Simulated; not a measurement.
Computed with an electronic-structure code, DFT PBE, scalar-relativistic, plane waves, PAW. All cells share a 420 eV cutoff and Γ-centred k meshes spaced about 0.3 Å⁻¹ or finer (0.25 for metals, 2π included). No spin polarisation.

Relaxed structures of Hf2Ge3, with energies over the first row. Coordination counts Ge atoms around Hf (those within 1.25 times the shortest such distance or 1.15 times the sum of covalent radii, 1.27 where that leaves under three; a plus sign parts nearer from farther groups; a slash parts the counts of unlike sites).

```tsv
#	form	sites	V (Å³/atom)	coordination	ΔE (meV/atom)
1	Pmmn	Hf 2a, 2b; Ge 2b, 2a, 2b	18.3	Hf 5+2/8+2	0
2	P6_3/mmc	Hf 4f; Ge 4f, 2b	20.1	Hf 7	169
```

A further structure, relaxed alike:

```xyz
5
Lattice="3.7105 0.0000 0.0000 0.0000 3.8363 0.0000 0.0000 0.0000 6.6446" Properties=species:S:1:pos:R:3 pbc="T T T"
Hf    0.0000    1.9182    3.3223
Hf    1.8552    1.9182    0.0000
Ge    1.8552    0.0000    2.0863
Ge    1.8552    0.0000    4.5583
Ge    0.0000    0.0000    0.0000
```

Problem. Place it among the others.

Solution. It is the highest, 196 meV/atom above row 1, with space group Pmmm (No. 47) and 18.9 Å³/atom. Counting Ge atoms around Hf, this cell has Hf 8 and row 1 has Hf 5+2/8+2. This cell holds Ge–Ge pairs (shortest 2.47 Å); in row 1 the shortest Ge–Ge distance is 2.64 Å, near bonding range too. Around Hf on its first site lie 8 Ge at 2.94 Å; around Hf on its second site lie 4 Ge at 2.67 Å and 4 Ge at 2.83 Å; Ge on a site of symmetry mm2 is surrounded by 1 Ge at 2.47 Å, 2 Ge at 2.79 Å and 6 Hf at 2.83–2.94 Å; around Ge on a site of symmetry mmm lie 4 Hf at 2.67 Å and 4 Ge at 2.79 Å.

The k mesh leaves some 4 meV/atom of noise in the energy of each metallic cell. Spin–orbit coupling, which can matter for Hf, is left out. With atoms moved at random, row 1 came back. Row 2 and the further cell had no clear such test and can be saddle points.

Wall-clock times, where recorded: PBE cell relaxation (3 runs, 5 to 10 atoms), 85 s to 5.8 min each on one thread; PBE phonon run, 12 min on 3 threads. They ran on Intel Xeon 6975P-C (Granite Rapids). Launch command of the longest: `dft run input.yaml --threads 3 --pin off --max-ram 7680MiB --backend cpu --events-out ev --progress --plain --runs-dir out`. This isn't a like-for-like benchmark. The hosts were shared, so the times are rough. The program was a development build.
